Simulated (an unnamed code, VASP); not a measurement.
**One calculation of CuO, two programs**

File INCAR:

```
PREC     = Accurate       # precision mode
ENCUT    = 520            # plane-wave cutoff, eV
EDIFF    = 1E-8           # SCF threshold, eV
ISMEAR   = -1             # smearing method
SIGMA    = 0.05           # smearing width, eV
LREAL    = False          # projectors in reciprocal space
LASPH    = True           # aspherical terms in the spheres
NELM     = 60             # most SCF steps
ALGO     = Normal         # electronic algorithm
ISIF     = 2              # what is computed and relaxed
LWAVE    = False          # write WAVECAR
LCHARG   = False          # write CHGCAR
GGA      = PE             # functional
LEFG     = True         
NBANDS   = 16             # bands
```

File KPOINTS:

```
Automatic mesh
0
Gamma
  10 10 10
```

The input POSCAR:

```
CuO
1.0
    2.5525506100      0.0000000000      0.0000000000
    0.0000000000      2.5525506100      0.0000000000
    0.0000000000      0.0000000000      2.5525506100
Cu O
1 1
Direct
    0.0000000000      0.0000000000      0.0000000000
    0.5000000000      0.5000000000      0.5000000000
```

input.yaml

```yaml
crystal:
  lattice:
    - [2.55255061, 0.0, 0.0]
    - [0.0, 2.55255061, 0.0]
    - [0.0, 0.0, 2.55255061]
  atoms:
    - { symbol: Cu, position: [0.0, 0.0, 0.0] }
    - { symbol: O, position: [0.5, 0.5, 0.5] }
kpoints:
  mp_grid: { grid: [10, 10, 10] }
scf:
  occupations: { method: fermi_dirac, width: 0.05 }
hamiltonian:
  xc: pbe
  pseudopotentials: { kind: all_electron, datasets: crystal }
output:
  forces: true
  stress: true
  eigenvalues: true
  efg: {}
```

Measurements of this composition are mostly on another form, of space group No. 15.

Alike in both runs: task electric field gradients; functional PBE; k mesh 10 × 10 × 10; occupations fermi-dirac, width 0.05 eV; no spin polarisation.

|  | VASP | unnamed code |
| --- | --- | --- |
| version | VASP 6.6.1 | unnamed code |
| potentials or method | VASP PAW PBE potentials, release 64 (Cu, O) | all-electron PAW datasets made for the crystal |
| plane-wave cutoff (eV) | 520 | see its input |

The unnamed code gave:

* gap on the k mesh at the Fermi level (eV): none
* pressure (GPa): 20.8
* Vzz of the field gradient on the site that differs most (V/Å²): 0.0

Estimate VASP's values.

gap on the k mesh at the Fermi level (eV): none; pressure (GPa): 21.1; Vzz of the field gradient on the site that differs most (V/Å²): 0.0.

A gap of «none» marks a metal or a gap that the smearing closes. The unnamed code ran all-electron here, so the differences hold the error of VASP's frozen core and of both bases.

Caveats: so large a pressure means that the cell lies far from this level's equilibrium, or that cutoff or potentials fall short; an odd number of electrons without spin polarisation forces a metal; a magnetic or distorted state may lie lower; the run has no spin polarisation; semilocal functionals often make such compounds metallic where correlation or magnetic order opens a gap, which also shifts bond lengths.

Cost of the runs:

- unnamed code: 6.9 s of wall time on 1 thread of an Arm Neoverse V2, started by `dft run input.yaml --threads 1 --pin off --max-ram 3072MiB --backend cpu --events-out ev --progress --plain --runs-dir out`.

Each run was timed once on a host shared with other jobs, which can slow it. A time includes anything else that the run computed. The unnamed code was a development build. These times show the scale of the cost.
